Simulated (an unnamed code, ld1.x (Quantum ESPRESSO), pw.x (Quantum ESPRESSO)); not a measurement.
## Sc (Z = 21): does the PAW potential hold in the solid?

* Element: Sc
* Generator: ld1.x (Quantum ESPRESSO) 7.5
* Type: PAW
* Functional: PBEsol
* Relativity: scalar-relativistic
* Frozen core: [Ne]
* Valence charge: 11
* Reference configuration: 3s2 3p6 3d2 4s1 4p0
* Partial waves: 3s (bound): rcut 1.70, rcutus 1.95 bohr; 4s (bound): rcut 1.70, rcutus 1.95 bohr; 3p (bound): rcut 1.85, rcutus 2.25 bohr; 4p (bound, empty): rcut 1.85, rcutus 2.25 bohr; 3d (bound): rcut 1.15, rcutus 1.60 bohr; 3d channel at 0.3 Ry: rcut 1.15, rcutus 1.60 bohr
* Local potential: all-electron potential smoothed inside 1.60 bohr (lloc = -1)
* Core correction: Bessel-smoothed model core, default radius (core density twice the valence density)
* Augmentation charge: PSQ, inside the norm-conserving radii

Atomic tests: configuration tests: test run stopped at test 7 of 7 (negative rho), 2 before it not solved; lowest eigenvalue of the overlap operator: -87.72 (p channel); it is negative, so in a basis up to 400 Ry S is not positive definite; density cutoff estimated by the generator: 302 Ry.

Crystal test: bcc Sc in pw.x 7.5, no spin, 13³ k-points, Fermi–Dirac smearing 0.01 Ry, cutoffs 50/500 Ry. The lattice is a test structure that the element need not adopt, and mesh and smearing are coarse.

pw.x input:

```
&control
  calculation='scf', prefix='x', pseudo_dir='./', outdir='./tmp', tstress=.true., disk_io='low'
/
&system
  ibrav=0, nat=1, ntyp=1, ecutwfc=50, ecutrho=500, nbnd=13,
  occupations='smearing', smearing='fd', degauss=0.01
/
&electrons
  conv_thr=1e-09, mixing_beta=0.4, electron_maxstep=70
/
ATOMIC_SPECIES
Sc 1.0 Sc.UPF
CELL_PARAMETERS angstrom
  -1.81674195 1.81674195 1.81674195
  1.81674195 -1.81674195 1.81674195
  1.81674195 1.81674195 -1.81674195
ATOMIC_POSITIONS crystal
Sc 0.0000 0.0000 0.0000
K_POINTS automatic
13 13 13 0 0 0
```

```bash
pw.x < Sc.scf.in > Sc.scf.out
```

Question: How does the run end?

Answer: Failed (cdiaghg: S matrix not positive definite). The atomic test gives a lowest overlap eigenvalue of -87.72 in the p channel. The ghost test of this file was not conclusive. Its overlap operator is not positive definite. Atomic configuration tests: test run stopped at test 7 of 7 (negative rho), 2 before it not solved. The logarithmic derivative shows an extra or strongly shifted pseudo pole above the reference energy (p near 0.43 Ry). The log shows:

```
Message from routine setup:
     using ibrav=0 with symmetry is DISCOURAGED, use correct ibrav instead
     lattice parameter (alat)  =       5.9464  a.u.
     unit-cell volume          =     161.8588 (a.u.)^3
     number of electrons       =        11.00
     number of Kohn-Sham states=           13
     kinetic-energy cutoff     =      50.0000  Ry
     charge density cutoff     =     500.0000  Ry
     scf convergence threshold =      1.0E-09
     Exchange-correlation= SLA  PW   PSX  PSC
     number of k points=    84  Fermi-Dirac smearing, width (Ry)=  0.0100
     iteration #  1     ecut=    50.00 Ry     beta= 0.40
     Error in routine cdiaghg (40):
     S matrix not positive definite
```
